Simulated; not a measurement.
**What a trial cell of Lu₂Se₃ relaxes into**

The calculation used DFT PBE, scalar-relativistic, plane waves, PAW. Cutoff 420 eV, Gaussian smearing, Γ-centred meshes. Cell and atoms relax first on a coarse mesh and then on a finer one. In between, the cell is made exact in the group found at 0.06 Å. In metals the finer mesh still leaves noise of several meV/atom or more. The steps can't lower the symmetry of their start. No spin polarisation.

The cell of Lu₂Se₃ is invented: random cell by space group and Wyckoff sites (P-3m1, No. 164). The dimensions are guesses.

```
CELL_PARAMETERS angstrom
4.92045 0.00000 0.00000
-2.46022 4.26123 0.00000
0.00000 0.00000 7.00223
ATOMIC_POSITIONS crystal
Lu 0.33333 0.66667 0.09930
Lu 0.66667 0.33333 0.90070
Se 0.50000 0.00000 0.50000
Se 0.00000 0.50000 0.50000
Se 0.50000 0.50000 0.50000
```

Formation energies are uncorrected and refer to the elements' standard structures at the same level.

Task: Where does the relaxation end?

Result: The symmetry goes from P-3m1 (No. 164) to P6/mmm (No. 191). The volume per atom grows by 17.2 %, from 29.4 to 34.4 Å³. The shortest distance goes from 2.46 Å (Se–Se) to 2.81 Å (Lu–Se). The energy falls by about 2.2 eV/atom (the start's value is from the coarse mesh). Conventional cell: a = 7.367 Å, c = 3.662 Å. Lu is surrounded by 6 Se at 2.81 Å; around Se lie 4 Lu at 2.81 Å and 6 Se at 3.66–3.68 Å.

```
Lu Se
1.0
     7.36672    0.00000    0.00000
    -3.68336    6.37977    0.00000
     0.00000    0.00000    3.66208
Lu Se
2 3
Direct
  0.33333 0.66667 0.00000
  0.66667 0.33333 0.00000
  0.50000 0.00000 0.50000
  0.00000 0.50000 0.50000
  0.50000 0.50000 0.50000
```

Task: How does it come out in energy, and is it a metal?

Result: The energy over the elements is −1.61 eV/atom and the gap on the 6×6×10 mesh of the 5-atom cell is 0 eV (the bands overlap slightly).

The last run used Gaussian smearing of 0.10 eV. The zero gap may come from the functional, which often closes small gaps. The reference form of Se is held partly by dispersion forces, which this level lacks. Symmetry constrained the relaxation, so the result can be a saddle point. In all, the 4 runs took 8.4 min on 1 thread of Intel(R) Xeon(R) Platinum 8375C CPU @ 2.90GHz (Ice Lake) (shared host). Another cell of Lu2Se3 relaxed alike, in R-3m, lies 133 meV/atom lower, so this cell isn't the stable form at this level.
